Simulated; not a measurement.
Elements on the sites of an ideal fcc lattice, at a guessed lattice constant:

```yaml
crystal:
  lattice:
    - [-4.00000, 4.00000, -4.00000]
    - [4.00000, 4.00000, 4.00000]
    - [4.00000, -4.00000, -4.00000]
  atoms:
    - { symbol: Rh, position: [0.25000, 0.00000, 0.75000] }
    - { symbol: Rh, position: [0.50000, 0.00000, 0.50000] }
    - { symbol: Rh, position: [0.75000, 0.50000, 0.75000] }
    - { symbol: Rh, position: [0.25000, 0.25000, 0.50000] }
    - { symbol: Rh, position: [0.00000, 0.50000, 0.50000] }
    - { symbol: Rh, position: [0.50000, 0.25000, 0.25000] }
    - { symbol: Rh, position: [0.00000, 0.75000, 0.25000] }
    - { symbol: Rh, position: [0.75000, 0.25000, 0.00000] }
    - { symbol: Au, position: [0.00000, 0.25000, 0.75000] }
    - { symbol: Au, position: [0.50000, 0.75000, 0.75000] }
    - { symbol: Au, position: [0.75000, 0.00000, 0.25000] }
    - { symbol: Au, position: [0.75000, 0.75000, 0.50000] }
    - { symbol: Au, position: [0.00000, 0.00000, 0.00000] }
    - { symbol: Au, position: [0.25000, 0.50000, 0.25000] }
    - { symbol: Au, position: [0.50000, 0.50000, 0.00000] }
    - { symbol: Au, position: [0.25000, 0.75000, 0.00000] }
```

Cell and atoms were relaxed without symmetry on coarser meshes and computed once more. The calculation used an electronic-structure code, DFT PBE, scalar-relativistic, plane waves, PAW.

Cutoff 420 eV; k points 6×6×6 on the computed 16-atom cell (Γ-centred); Gaussian smearing, width 0.10 eV; no spin polarisation.

The relaxation ran on 2×2×2 (shifted) and then 4×4×4 k points with a smearing of 0.1 eV, from sites shaken by 0.02 Å.

**Question.** What does the relaxation give?

**Answer.** A volume of 16.06 Å³/atom and no gap on the mesh. It lies 0.16 eV/atom above the elements' standard states (static lattices, no corrections for gases). The atoms leave their sites by 0.09 Å (root mean square) and 0.16 Å at most, and the cell stretches by up to 2.5 % at fixed volume.

```xyz
16
Lattice="-4.1173 3.9098 -4.0826 4.1173 3.9098 4.0826 4.0243 -3.9098 -3.9903" Properties=species:S:1:pos:R:3 pbc="T T T"
Rh    1.9254   -1.8867   -4.0248
Rh    0.0904    0.0035   -3.9408
Rh    1.9254    1.8936   -4.0248
Rh    1.9164    0.0035   -2.0810
Rh   -0.0062    3.9132   -3.9507
Rh   -0.0381    1.9762   -2.0962
Rh    4.0792    1.9405    1.9864
Rh   -1.9304    3.9132   -1.9489
Au   -0.0605    1.9527   -6.0182
Au    4.0568    1.9640   -1.9356
Au   -2.0554    2.0186   -4.0656
Au    2.0045    3.9132   -2.0162
Au    4.0983    3.9132    4.0476
Au    2.0619    1.8980    0.0170
Au    4.0117    0.0035   -3.9904
Au    6.1188    0.0035   -1.9121
```

Spin-orbit coupling is left out, which matters for the bands of heavy elements.

Cost: 2 runs of about 5 core-minutes in all (earlier runs that led there not counted), on Intel Xeon 6975P-C (Granite Rapids) (shared hosts).